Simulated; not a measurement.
## CaS (Fm-3m): G0W0 and the treatment of frequencies and band sums

```
Ca S
1.0
     0.00000    2.74543    2.74543
     2.74543    0.00000    2.74543
     2.74543    2.74543    0.00000
Ca S
1 1
Direct
  0.00000 0.00000 0.00000
  0.50000 0.50000 0.50000
```

Held fixed:

- orbitals: PBE
- datasets: hard PAW set made for 700 eV
- k mesh: 4×4×4
- response cutoff: 200 eV
- wave cutoff: 700 eV

The gap is read from Γ to k = (0, -0.5, -0.5), linearised, between the Kohn-Sham band edges among the points solved. ε∞ is the electronic dielectric constant on this mesh. Runs with cut sums weigh the q → 0 term analytically. The completed-sum build treats it its own way, which on a coarse mesh shifts the gap as well.

(1) Taking contour deformation, sums cut at 266 empty bands as the reference, which of the others (plasmon pole fitted at 16.33i eV, sums cut at 266 empty bands; contour deformation, 109 empty bands and completed sums (trial build, its own q → 0 term)) gives the gap farthest from it?

Results:

(1) Farthest from contour deformation, sums cut at 266 empty bands in the G0W0 gap: contour deformation, 109 empty bands and completed sums (trial build, its own q → 0 term) (+0.11 eV). The nearest differs by 0.012 eV.

```json
{"treatment": "contour deformation, sums cut at 266 empty bands", "KS gap (eV)": "2.06", "G0W0 gap (eV)": "3.71", "ε∞": "5.5"}
{"treatment": "plasmon pole fitted at 16.33i eV, sums cut at 266 empty bands", "KS gap (eV)": "2.06", "G0W0 gap (eV)": "3.70", "ε∞": "5.5"}
{"treatment": "contour deformation, 109 empty bands and completed sums (trial build, its own q → 0 term)", "KS gap (eV)": "2.06", "G0W0 gap (eV)": "3.83", "ε∞": "5.5"}
```

The cell is a model at fixed atoms and needn't be the relaxed known crystal. Points k are given in fractions of the reciprocal vectors. The mesh is coarse, so these are values at the stated settings, not converged ones. Band sums or response are cut, so the gap isn't at its basis limit. The gap is read on the mesh, and the crystal's band edges can lie off it. Meshes this coarse can overestimate the dielectric constant by a tenth and more.
